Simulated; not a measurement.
Computed with an electronic-structure code (plane waves, PAW, 500 eV cutoff): r²SCAN, scalar-relativistic, no spin polarisation, 10×10×10 k-mesh, Gaussian smearing of 0.05 eV; PAW files: the program's generated set soft_2.

A crystal of composition LaX, relaxed at this level of theory, gives this pattern between 10° and 80°.

Cu Kα1 powder pattern (kinematic, no thermal factors).
2θ (°) (relative intensity): 23.10 (8), 26.74 (100), 38.18 (79), 45.10 (5), 47.22 (29), 55.09 (14), 60.53 (2), 62.27 (39), 69.00 (29), 73.85 (2)

Task: Which lattice and cell does the pattern come from?

Result: Cubic, space group Fm-3m (No. 225), a = 6.662 Å, b = 6.662 Å, c = 6.662 Å, α = 90.00°, β = 90.00°, γ = 90.00°. The line positions fix the lattice at most, not the space group, and lines under 1 % of the strongest aren't listed; this is the group of the computed cell.

The calculation on LaX, where X is one element, gave:

| Item | Value |
| --- | --- |
| Band gap | zero (semimetal) |
| Density of states at the Fermi level | about 0.03 states/(eV·atom) (so small a value isn't resolved on this mesh) |
| Bader charges | La 1.57; X -1.57 e |
| f electrons (orthogonalised atomic orbitals) | La 0.17 |
| Formation energy from the elements (0 K, uncorrected) | -1.31 eV/atom |
| Bulk modulus (Birch–Murnaghan) | 51 GPa |
| Pressure derivative B0′ | 4.2 |

Sites: La on 4b, X on 4a.

Task: Which element is X?
A. Tl
B. At
C. Bi
D. Pb

Result: C. X is Bi, so the compound is LaBi.

The compound is reported in the structure type of the start.

Spin–orbit coupling, which matters for such heavy elements, is left out.

Cost: 6 of the runs behind this (r2SCAN single point; inputs of 2 atoms) took 5.2 to 22 s of wall time each (median 5.4 s), on 2 threads of Arm Neoverse V1. Launch command: `dft run input.yaml --threads 2 --pin off --max-ram 2662MiB --backend cpu --events-out ev --progress --plain --runs-dir out`. The hosts were shared, and the program was a development build.
